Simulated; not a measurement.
The calculation used DFT PBE, scalar-relativistic, plane waves, PAW. All cells share a 420 eV cutoff and Γ-centred k meshes spaced about 0.3 Å⁻¹ or finer (0.25 for metals, 2π included). No spin polarisation.

All energies are static (0 K, no zero-point motion).

Two relaxed structures of Hf₂ZrGe₃:

A.

```
CELL_PARAMETERS angstrom
3.81933 0.00000 0.00000
0.00000 3.81933 0.00000
0.00000 0.00000 7.85694
ATOMIC_POSITIONS crystal
Zr 0.00000 0.00000 0.00000
Hf 0.00000 0.50000 0.62990
Hf 0.50000 0.00000 0.37010
Ge 0.00000 0.50000 0.27981
Ge 0.50000 0.00000 0.72019
Ge 0.50000 0.50000 0.00000
```

B.

```
CELL_PARAMETERS angstrom
1.89037 -5.05665 0.00000
1.89037 5.05665 0.00000
0.00000 0.00000 11.69516
ATOMIC_POSITIONS crystal
Zr 0.85794 0.14206 0.25000
Zr 0.14206 0.85794 0.75000
Hf 0.85761 0.14239 0.91695
Hf 0.14239 0.85761 0.08305
Hf 0.14239 0.85761 0.41695
Hf 0.85761 0.14239 0.58305
Ge 0.41064 0.58936 0.41750
Ge 0.58936 0.41064 0.58250
Ge 0.58936 0.41064 0.91750
Ge 0.41064 0.58936 0.08250
Ge 0.41119 0.58881 0.75000
Ge 0.58881 0.41119 0.25000
```

Question: Which is lower in energy, and by how much?

Answer: B is lower, by 43 meV/atom. A has space group P-4m2 (No. 115), 19.1 Å³/atom and no gap on its mesh; B has space group Cmcm (No. 63), 18.6 Å³/atom and no gap. Counting Ge atoms around Hf and Zr (those within 1.25 times the shortest such distance or 1.15 times the sum of covalent radii), A has Hf 5, Zr 8 and B has Hf 7, Zr 7. In A, around Zr lie 4 Ge at 2.70 Å, 4 Ge at 2.91 Å and 4 Hf at 3.48 Å; around Hf lie 5 Ge at 2.75–2.79 Å, 4 Hf at 3.39 Å, 2 Ge at 3.48 Å and 2 Zr at 3.48 Å; Ge on a site of symmetry 2mm is surrounded by 5 Hf at 2.75–2.79 Å, 2 Ge at 2.91 Å and 2 Zr at 2.91 Å; 1 more site not described. In B, around Zr lie 5 Ge at 2.72–2.77 Å, 2 Ge at 3.00 Å and 6 Hf at 3.48 Å; around Hf lie 5 Ge at 2.71–2.77 Å, 2 Ge at 3.01 Å, 3 Hf at 3.47–3.48 Å and 3 Zr at 3.48 Å; around Ge on a site of symmetry m lie 2 Ge at 2.64–2.66 Å, 3 Hf at 2.71–2.76 Å, 2 Zr at 2.77 Å and 2 Hf at 3.01 Å; 1 more site not described. Both come from trial cells of a structure search.

Spin–orbit coupling, which can matter for Hf, is left out. Trial moments fell under 0.15 μB along the way in P-4m2 and Cmcm; another start might hold them. Cells relaxed within their symmetry can be saddle points.

Wall-clock times with 6 to 12 atoms in the input, where recorded: PBE single point (2 runs), 17 to 98 s each; PBE cell relaxation (2 runs), 1.8 to 7.9 min each. They ran on one thread of Intel Xeon 6975P-C (Granite Rapids). Launch command: `dft run input.yaml --threads 1 --pin off --max-ram 2560MiB --backend cpu --events-out ev --progress --plain --runs-dir out`. The times give a sense of scale, and aren't a controlled comparison. The hosts were shared, so the times are rough. The program was a development build.
